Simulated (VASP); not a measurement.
# Si7Ge (R-3m) in VASP: relaxation of cell and atoms with PBE

Aim: the relaxation of cell and atoms of Si7Ge with PBE.

All numbers are computed with VASP 6.6.1; they aren't measurements. Logs are shortened: lines on timing, memory, paths and dates and some standing lists are left out, and cuts for length are marked.

### Step 1. The structure

It takes space group R-3m (No. 166, trigonal). The conventional cell has a = 7.748 Å, b = 7.748 Å, c = 18.979 Å, α = 90.00°, β = 90.00°, γ = 120.00°. Si (site symmetry m) has 4 Si at 2.37 Å as nearest neighbours. Si (site symmetry m) is surrounded by 3 Si at 2.37 Å and 1 Ge at 2.37 Å. Around Si (site symmetry 3m) lie 3 Si at 2.37 Å and 1 Ge at 2.37 Å. Ge (site symmetry 3m) is surrounded by 4 Si at 2.37 Å.

The cell comes from a database or a generator and needn't be the stable form of this composition.

### Step 2. Relaxation of cell and atoms, PBE

INCAR

```
SYSTEM = Si7Ge
  ALGO = Normal
  EDIFF = 1E-6
  EDIFFG = -0.005
  ENCUT = 400
  GGA = PE
  IBRION = 2
  ISIF = 3
  ISMEAR = 0
  LASPH = .True.
  LCHARG = .False.
  LREAL = .False.
  LWAVE = .False.
  NELM = 60
  NSW = 40
  PREC = Accurate
  SIGMA = 0.01
```

KPOINTS

```
k-points
0
Gamma
  6 6 6
  0 0 0
```

POSCAR

```
Si7Ge
1.0
    0.0000000000      5.4787000000      5.4787000000
    5.4787000000      0.0000000000      5.4787000000
    5.4787000000      5.4787000000      0.0000000000
Si Ge
14 2
Direct
    0.0000000000      0.0000000000      0.0000000000
    0.0000000000      0.5000000000      0.0000000000
    0.0000000000      0.5000000000      0.5000000000
    0.1250000000      0.1250000000      0.1250000000
    0.1250000000      0.1250000000      0.6250000000
    0.1250000000      0.6250000000      0.1250000000
    0.1250000000      0.6250000000      0.6250000000
    0.5000000000      0.0000000000      0.0000000000
    0.5000000000      0.0000000000      0.5000000000
    0.5000000000      0.5000000000      0.0000000000
    0.5000000000      0.5000000000      0.5000000000
    0.6250000000      0.1250000000      0.1250000000
    0.6250000000      0.1250000000      0.6250000000
    0.6250000000      0.6250000000      0.1250000000
    0.0000000000      0.0000000000      0.5000000000
    0.6250000000      0.6250000000      0.6250000000
```

Potentials or basis: VASP PAW PBE potentials, release 64 (Si, Ge_d).

Launch:

```
cat potpaw_PBE.64/Si/POTCAR potpaw_PBE.64/Ge_d/POTCAR > POTCAR
mpirun -np 1 vasp_std > vasp.out
```

OUTCAR:

```text
SYSTEM = Si7Ge
   EDIFF = 1E-6
   EDIFFG = -0.005
   ENCUT = 400
   GGA = PE
   IBRION = 2
   ISIF = 3
   ISMEAR = 0
   LASPH = .True.
   LREAL = .False.
   NELM = 60
   NSW = 40
   PREC = Accurate

 ion  position               nearest neighbor table
   1  0.000  0.000  0.000-   4 2.37   5 2.37   6 2.37  12 2.37
   2  0.000  0.500  0.000-   4 2.37   6 2.37   7 2.37  14 2.37
   3  0.000  0.500  0.500-   5 2.37   6 2.37   7 2.37  16 2.37
   4  0.125  0.125  0.125-   1 2.37   2 2.37   8 2.37  15 2.37
   5  0.125  0.125  0.625-   1 2.37   3 2.37   9 2.37  15 2.37
   6  0.125  0.625  0.125-   1 2.37   2 2.37   3 2.37  10 2.37
[... 8 lines left out ...]
  15  0.000  0.000  0.500-   4 2.37   5 2.37   7 2.37  13 2.37
  16  0.625  0.625  0.625-   3 2.37   9 2.37  10 2.37  11 2.37

  LATTYP: Found a face centered cubic cell.
 ALAT       =    10.9574000000

  Lattice vectors:

 A1 = (   0.0000000000,   5.4787000000,   5.4787000000)
 A2 = (   5.4787000000,   0.0000000000,   5.4787000000)
 A3 = (   5.4787000000,   5.4787000000,   0.0000000000)

Analysis of symmetry for initial positions (statically):
=====================================================================
 Subroutine PRICEL returns:
 Original cell was already a primitive cell.

 Routine SETGRP: Setting up the symmetry group for a
 face centered cubic supercell.

 Subroutine GETGRP returns: Found 12 space group operations
 (whereof  2 operations were pure point group operations)
 out of a pool of 48 trial point group operations.

The static configuration has the point symmetry C_1h.
 The point group associated with its full space group is D_3d.

Analysis of symmetry for dynamics (positions and initial velocities):
=====================================================================
 Subroutine PRICEL returns:
 Original cell was already a primitive cell.

 Routine SETGRP: Setting up the symmetry group for a
 face centered cubic supercell.

 Subroutine GETGRP returns: Found 12 space group operations
 (whereof  2 operations were pure point group operations)
 out of a pool of 48 trial point group operations.

The dynamic configuration has the point symmetry C_1h.
 The point group associated with its full space group is D_3d.

 Subroutine INISYM returns: Found 12 space group operations
 (whereof  2 operations are pure point group operations),
 and found     1 'primitive' translations

----------------------------------------------------------------------------------------

                                     Primitive cell

  volume of cell :     328.8990

  direct lattice vectors                    reciprocal lattice vectors
     0.000000000  5.478700000  5.478700000    -0.091262526  0.091262526  0.091262526
     5.478700000  0.000000000  5.478700000     0.091262526 -0.091262526  0.091262526
     5.478700000  5.478700000  0.000000000     0.091262526  0.091262526 -0.091262526

  length of vectors
     7.748051844  7.748051844  7.748051844     0.158071331  0.158071331  0.158071331

  position of ions in fractional coordinates (direct lattice)
     0.000000000  0.000000000  0.000000000
     0.000000000  0.500000000  0.000000000
     0.000000000  0.500000000  0.500000000
     0.125000000  0.125000000  0.125000000
     0.125000000  0.125000000  0.625000000
     0.125000000  0.625000000  0.125000000
[... 8 lines left out ...]
     0.000000000  0.000000000  0.500000000
     0.625000000  0.625000000  0.625000000

  ion indices of the primitive-cell ions
   primitive index   ion index
                 1           1
                 2           2
                 3           3
                 4           4
                 5           5
                 6           6
[... 8 lines left out ...]
                15          15
                16          16

----------------------------------------------------------------------------------------

 KPOINTS: k-points

Automatic generation of k-mesh.
 Grid dimensions read from file:
 generate k-points for:    6    6    6

 Generating k-lattice:

  Cartesian coordinates                     Fractional coordinates (reciprocal lattice)
    -0.015210421  0.015210421  0.015210421     0.166666667  0.000000000  0.000000000
     0.015210421 -0.015210421  0.015210421     0.000000000  0.166666667  0.000000000
     0.015210421  0.015210421 -0.015210421     0.000000000  0.000000000  0.166666667

  Length of vectors
     0.026345222  0.026345222  0.026345222

  Shift w.r.t. Gamma in fractional coordinates (k-lattice)
     0.000000000  0.000000000  0.000000000

 Subroutine IBZKPT returns following result:
 ===========================================

 Found     32 irreducible k-points:

 Following reciprocal coordinates:
            Coordinates               Weight
  0.000000  0.000000  0.000000      1.000000
  0.166667  0.000000  0.000000      6.000000
  0.000000  0.000000  0.166667      2.000000
  0.333333  0.000000  0.000000      6.000000
  0.000000  0.000000  0.333333      2.000000
  0.500000  0.000000  0.000000      3.000000
[... 16 lines left out ...]
  0.333333  0.000000  0.500000      6.000000
 -0.333333  0.333333  0.000000      6.000000
 [... further k-points ...]
   k-points           NKPTS =     32   k-points in BZ     NKDIM =     32   number of bands    NBANDS=     51
   number of dos      NEDOS =    301   number of ions     NIONS =     16
   total plane-waves  NPLWV = 157464
   dimension x,y,z NGX =    54 NGY =   54 NGZ =   54
   dimension x,y,z NGXF=   108 NGYF=  108 NGZF=  108
   ions per type =              14   2
   NGX,Y,Z   is equivalent  to a cutoff of  11.59, 11.59, 11.59 a.u.
   NGXF,Y,Z  is equivalent  to a cutoff of  23.17, 23.17, 23.17 a.u.
 SYSTEM =  Si7Ge
   PREC   = accura    normal or accurate (medium, high low for compatibility)
   ISTART =      0    job   : 0-new  1-cont  2-samecut
   ICHARG =      2    charge: 1-file 2-atom 10-const
   ISPIN  =      1    spin polarized calculation?
   LNONCOLLINEAR =      F non collinear calculations
   LSORBIT =      F    spin-orbit coupling
   LASPH  =      T    aspherical Exc in radial PAW
   ENCUT  =  400.0 eV  29.40 Ry    5.42 a.u.  12.64 12.64 12.64*2*pi/ulx,y,z
   NELM   =     60;   NELMIN=  2; NELMDL= -5     # of ELM steps
   EDIFF  = 0.1E-05   stopping-criterion for ELM
   LREAL  =      F    real-space projection
   EDIFFG = -.5E-02   stopping-criterion for IOM
   NSW    =     40    number of steps for IOM
   IBRION =      2    ionic relax: 0-MD 1-quasi-New 2-CG
   NFREE  =      1    steps in history (QN), initial steepest desc. (CG)
   ISIF   =      3    stress and relaxation
   ISYM   =      2    0-nonsym 1-usesym 2-fastsym
   POTIM  = 0.5000    time-step for ionic-motion
   TEBEG  =    0.0;   TEEND  =   0.0 temperature during run
   PSTRESS=    0.0 pullay stress
   NELECT =      84.0000    total number of electrons
   NUPDOWN=      -1.0000    fix difference up-down
   EMIN   =  10.00;   EMAX   =-10.00  energy-range for DOS
   EFERMI =   0.00;   METHOD = LEGACY
   ISMEAR =     0;   SIGMA  =   0.01  broadening in eV -4-tet -1-fermi 0-gaus
   EFERMI_NEDOS =   21; number of points for ismear=-14 and -15
   IALGO  =     38    algorithm
   IMIX   =      4    mixing-type and parameters
     AMIX     =   0.40;   BMIX     =  1.00
     AMIX_MAG =   1.60;   BMIX_MAG =  1.00
  volume/ion in A,a.u.               =      20.56       138.72
  Fermi-wavevector in a.u.,A,eV,Ry     =   1.038677  1.962814 14.678637  1.078849
  Thomas-Fermi vector in A             =   2.173172
   LORBIT       =      0    0 simple, 1 ext, 2 COOP (PROOUT), +10 PAW based schemes
   GGA     = PE    functional components
   LHFCALC =     F    Hartree Fock is set to
   AEXX    =    0.0000 exact exchange contribution
   IVDW    =     0    specifies the selected vdW correction
   LEPSILON=     F    determine dielectric tensor
   LRPA    =     F    only Hartree local field effects (RPA)
 conjugate gradient relaxation of ions
 non-spin polarized calculation
 Gauss-broadening in eV      SIGMA  =   0.01
  energy-cutoff  :      400.00
  volume of cell :      328.90
 maximum number of plane-waves:      6002
 NGX is ok and might be reduce to    54
   NGX = 25   NGY = 25   NGZ = 25

--------------------------------------- Ionic step        1  -------------------------------------------

 number of electron      83.9999992 magnetization

 Free energy of the ion-electron system (eV)
  ---------------------------------------------------
  ext. energy  EPLUGINS =         0.00000000
  ---------------------------------------------------
  free energy    TOTEN  =       -84.80092115 eV

  energy without entropy =      -84.80092115  energy(sigma->0) =      -84.80092115

------------------------ aborting loop because EDIFF is reached ----------------------------------------

  FORCE on cell =-STRESS in cart. coord.  units (eV):
  Direction    XX          YY          ZZ          XY          YZ          ZX
  --------------------------------------------------------------------------------------
  -------------------------------------------------------------------------------------
  Total        1.9425125      1.9425125      1.9425125     -0.0002883      0.0002883      0.0002883
  in kB        9.4626300      9.4626300      9.4626300     -0.0014044      0.0014044      0.0014044
  external PRESSURE =       9.4626300 kB  Pullay stress =       0.0000000 kB
[... 285 lines left out ...]
  energy  without entropy=      -84.8657169642  energy(sigma->0) =      -84.86571696

--------------------------------------- Ionic step        7  -------------------------------------------

 number of electron      84.0000000 magnetization

 Free energy of the ion-electron system (eV)
  ---------------------------------------------------
  ext. energy  EPLUGINS =         0.00000000
  ---------------------------------------------------
  free energy    TOTEN  =       -84.86575399 eV

  energy without entropy =      -84.86575399  energy(sigma->0) =      -84.86575399

 E-fermi :   5.5831     XC(G=0):  -9.3996

 val. band max:        5.4994847151   @ k =   0.0000   0.0000   0.0000
 cond. band min:       6.0269277700   @ k =   0.0000   0.0000   0.0000
 fundamental gap:      0.5274430549
 Fermi energy:         5.5830940282

 k-point     1 :       0.0000    0.0000    0.0000
  band No.  band energies     occupation
      1     -18.6269      2.00000
      2     -18.6266      2.00000
      3     -18.6266      2.00000
      4     -18.6262      2.00000
      5     -18.6262      2.00000
      6     -18.6262      2.00000
[... 1285 lines left out ...]
     50       8.8669      0.00000
     51       8.8948      0.00000

 [... further k-points ...]

------------------------ aborting loop because EDIFF is reached ----------------------------------------

  FORCE on cell =-STRESS in cart. coord.  units (eV):
  Direction    XX          YY          ZZ          XY          YZ          ZX
  --------------------------------------------------------------------------------------
  -------------------------------------------------------------------------------------
  Total        0.0050739      0.0050739      0.0050739     -0.0000637      0.0000637      0.0000637
  in kB        0.0244555      0.0244555      0.0244555     -0.0003068      0.0003068      0.0003068
  external PRESSURE =       0.0244555 kB  Pullay stress =       0.0000000 kB
[... 31 lines left out ...]
  FREE ENERGIE OF THE ION-ELECTRON SYSTEM (eV)
  ---------------------------------------------------
  free  energy   TOTEN  =       -84.8657539911 eV

  energy  without entropy=      -84.8657539911  energy(sigma->0) =      -84.86575399

 reached required accuracy - stopping structural energy minimisation
```

It took 16 min on 1 thread of Intel Xeon 6975P-C (Granite Rapids), shared host; peak memory 0.59 GiB.

Results:

```yaml
Free_energy: -84.8658 eV
Relaxed_volume: 20.78 Å³/atom
Relaxed_cell: a = 7.776 Å, b = 7.776 Å, c = 7.775 Å, α = 60.00°, β = 60.00°, γ = 60.00°
Space_group_after_relaxing_to_0.05_Å: R-3m (No. 166)
Energy_gained_by_relaxing: 4.1 meV/atom
Ionic_steps: 7
Pressure_after_relaxing: 0.0 GPa
Largest_force_after_relaxing: 0.005 eV/Å
Band_gap_on_the_k_mesh: 0.53 eV, direct
```

Forces on the atoms (eV/Å):
```
Si   0.002  0.002 -0.002
Si   0.002  0.002 -0.002
Si  -0.003 -0.001  0.003
Si  -0.003 -0.003  0.003
Si   0.003  0.003 -0.001
Si  -0.002 -0.002  0.002
Si   0.001  0.003 -0.003
Si   0.002  0.002 -0.002
Si  -0.001 -0.003  0.003
Si   0.003  0.003 -0.003
Si  -0.003 -0.003  0.001
Si  -0.002 -0.002  0.002
Si   0.003  0.001 -0.003
Si  -0.002 -0.002  0.002
Ge  -0.001 -0.001  0.001
Ge   0.001  0.001 -0.001
```

The path:
```
step  energy change (eV)  largest force (eV/Å)  pressure (GPa)  volume (Å³)
   1              0.0000                0.4808            0.95       328.90
   2             -0.0582                0.0998           -0.56       334.71
   3             -0.0583                0.1087           -0.52       334.56
   4             -0.0646                0.0227            0.11       332.01
   5             -0.0648                0.0099            0.01       332.38
   6             -0.0648                0.0095           -0.01       332.43
   7             -0.0648                0.0050            0.00       332.41
```

Final structure:
```cif
data_structure
_symmetry_space_group_name_H-M 'P 1'
_symmetry_Int_Tables_number 1
_cell_length_a 7.7756
_cell_length_b 7.7756
_cell_length_c 7.7754
_cell_angle_alpha 59.999
_cell_angle_beta 59.999
_cell_angle_gamma 60.000
_cell_volume 332.41
loop_
_atom_site_label
_atom_site_type_symbol
_atom_site_fract_x
_atom_site_fract_y
_atom_site_fract_z
_atom_site_occupancy
Si1 Si 0.00010 0.00010 0.00000 1
Si2 Si 0.00010 0.49979 0.00000 1
Si3 Si 0.00457 0.49845 0.49853 1
Si4 Si 0.12651 0.12651 0.12046 1
Si5 Si 0.12655 0.12655 0.62647 1
Si6 Si 0.12521 0.62490 0.12500 1
Si7 Si 0.12655 0.62043 0.62647 1
Si8 Si 0.49979 0.00010 0.00000 1
Si9 Si 0.49845 0.00457 0.49853 1
Si10 Si 0.49849 0.49849 0.00454 1
Si11 Si 0.49845 0.49845 0.49853 1
Si12 Si 0.62490 0.12521 0.12500 1
Si13 Si 0.62043 0.12655 0.62647 1
Si14 Si 0.62490 0.62490 0.12500 1
Ge1 Ge 0.00005 0.00005 0.49986 1
Ge2 Ge 0.62495 0.62495 0.62514 1
```
